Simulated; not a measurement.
Two structures of MoS₂ were relaxed with r2SCAN, without spin polarisation or spin-orbit coupling; one or both may be hypothetical. The rutile (P4_2/mnm) cell is metallic, which makes its energy uncertain on these meshes, by up to tens of meV an atom. The fluorite (Fm-3m) cell is metallic, which makes its energy uncertain on these meshes, by up to tens of meV an atom.

- rutile (P4_2/mnm): it is tetragonal, P4_2/mnm (No. 136); conventional cell a = 5.843 Å, c = 3.241 Å, 18.44 Å³ an atom. Mo is surrounded by 6 S at 2.37–2.39 Å; S is surrounded by 3 Mo at 2.37–2.39 Å.
- fluorite (Fm-3m): the symmetry is Fm-3m (No. 225, cubic); conventional cell a = 5.865 Å, 16.81 Å³ an atom. Mo is surrounded by 8 S at 2.54 Å; S is surrounded by 4 Mo at 2.54 Å.

The second lies 407 meV an atom above the first.

**Which of the two does pressure favour?** The denser one, fluorite (Fm-3m): its volume is smaller by 18.44 − 16.81 = 1.63 Å³ an atom (8.8 %), so its enthalpy H = E + PV rises more slowly.

**Estimate the pressure at which their enthalpies meet, taking both as rigid.** P ≈ ΔE/ΔV = 407 meV/1.63 Å³ = 249.7 meV/Å³, and 1 meV/Å³ is 0.16022 GPa: P ≈ 40.0 GPa. It is an estimate: the open phase usually compresses more, which shrinks ΔV and raises the pressure, and barriers, vibrations and other phases are left out.

**What does the energy difference amount to in temperature?** ΔE/k_B = 407/0.08617 = 4723 K, or 15.7 times k_B T at 300 K (a scale, not a transition temperature); as a molar quantity, 39.3 kJ per mole of atoms.

Cost: 8 timed runs behind this (inputs of 3 to 6 atoms) needed 1.8 to 24 s of wall time each (median 5.8 s), on 2 threads of Arm Neoverse V2 (where recorded). Among them: r2SCAN single point (2 runs), 3 to 6.9 s each; r2SCAN relaxation (2 runs), 7.3 to 24 s each. The times give a sense of scale, and aren't a controlled comparison. Some hosts were shared with other jobs. The program was a development build.
